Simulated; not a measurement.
**CuSe in the NiAs-type structure**

The computed numbers are results of PBE, scalar-relativistic (collinear spin) in a plane-wave PAW code at 420 eV, 10×10×6 k-mesh, Gaussian smearing of 0.05 eV; PAW files: the program's generated set soft_2.

```
Cu Se
1.0
     3.86953    0.00000    0.00000
    -1.93476    3.35111    0.00000
     0.00000    0.00000    5.30129
Cu Se
2 2
Direct
  0.00000 0.00000 0.00000
  0.00000 0.00000 0.50000
  0.33333 0.66667 0.25000
  0.66667 0.33333 0.75000
```

This is a trial structure made by placing the elements on a prototype's sites, so it needn't be the stable form.

Magnetic state: non-magnetic, site spin moments none.

The geometry was relaxed with PBE and stays fixed; the gap of the first row includes a band path, the others are on their meshes. A negative pressure means that the level wants a smaller cell.

| level | k-mesh | gap (eV) | P (GPa) | rough cost (core-min) |
| --- | --- | --- | --- | --- |
| PBE | 10×10×6 | metal | 0.0 | – |

Question: Give the gap and the pressure for r²SCAN (10×10×6, 500 eV).

Answer: Gap zero (metallic), pressure -2.1 GPa; cost about 2.5 core-minutes.

Question: And under LDA (10×10×6): gap, pressure?

Answer: Gap zero (metallic), pressure -8.1 GPa.

Question: Give the gap and the pressure for PBEsol (10×10×6).

Answer: Gap zero (metallic), pressure -5.1 GPa.

Question: What do the gap and the pressure become under PBE with spin–orbit coupling, moments started along [001] (10×10×6)?

Answer: Gap zero (metallic), pressure 0.1 GPa; cost of the order of 5 core-minutes.

**Reading the ladder.**

To first order a pressure P at this geometry moves the equilibrium volume by ΔV/V ≈ P/B0, with B0 = 90 GPa from PBE's equation of state: r²SCAN −2.07/89.9 = −2.3 %, about 16.8 Å³/atom; PBEsol −5.09/89.9 = −5.7 %, about 16.2 Å³/atom; LDA −8.11/89.9 = −9.0 %, about 15.6 Å³/atom (from 17.19). These are estimates, not relaxations, and those over 6 % overshoot where the cell shrinks, since it stiffens.

The pressures rise from LDA over PBEsol to PBE. The gradient terms favour an uneven density and so weaken the binding; PBEsol's are smaller than PBE's, and LDA has none.

Pressures are a third of the stress tensor's trace; costs are rough, on shared cores (Arm Neoverse V1).
